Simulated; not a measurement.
Put SiGe₂ in I4_1/amd (No. 141): Si on 4a; Ge on 8e. This trial cell of SiGe₂ was written down by chemical analogy.

These are results of DFT PBE, scalar-relativistic, plane waves, PAW, not measurements. Cutoff 420 eV, Γ-centred mesh, Gaussian smearing, no spin polarisation.

Energies over the elements count from the elements' standard structures at the same level, with no fitted energy shifts.

Question: Give the relaxed lattice parameters and positions.

Answer:

Space group I4_1/amd:1 (No. 141). a = 3.995 Å, b = 3.995 Å, c = 16.951 Å, α = 90.00°, β = 90.00°, γ = 90.00°
```csv
atom,site,symmetry,x,y,z
Si,4a,-4m2,0.0000,0.5000,0.2500
Ge,8e,2mm.,0.0000,0.0000,0.3317
```

Si has 4 Ge at 2.43 Å; Ge is surrounded by 2 Si at 2.43 Å and 2 Ge at 2.48 Å. Another local minimum with the same sites may exist.

Question: And its energy and gap?

Answer: The energy over the elements is +0.017 eV/atom and the gap on the 12×12×12 mesh of the 6-atom cell is 0.51 eV. The formation energy is too near zero to say whether this cell lies below the elements.

The last run used Gaussian smearing of 0.02 eV. Kohn–Sham gaps at this level usually fall short of measured ones. Symmetry constrained the relaxation, so the result can be a saddle point.

Timing: of two of the runs behind this (PBE cell relaxation; inputs of 6 atoms), the shorter took 88 s of wall time and the longer 6.6 min, on one thread of Intel Xeon at 2.5 GHz (Skylake/Cascade Lake). Launch command: `dft run input.yaml --threads 1 --pin off --max-ram 2560MiB --backend cpu --events-out ev --progress --plain --runs-dir out`. The hosts were shared with other jobs. The program was a development build.
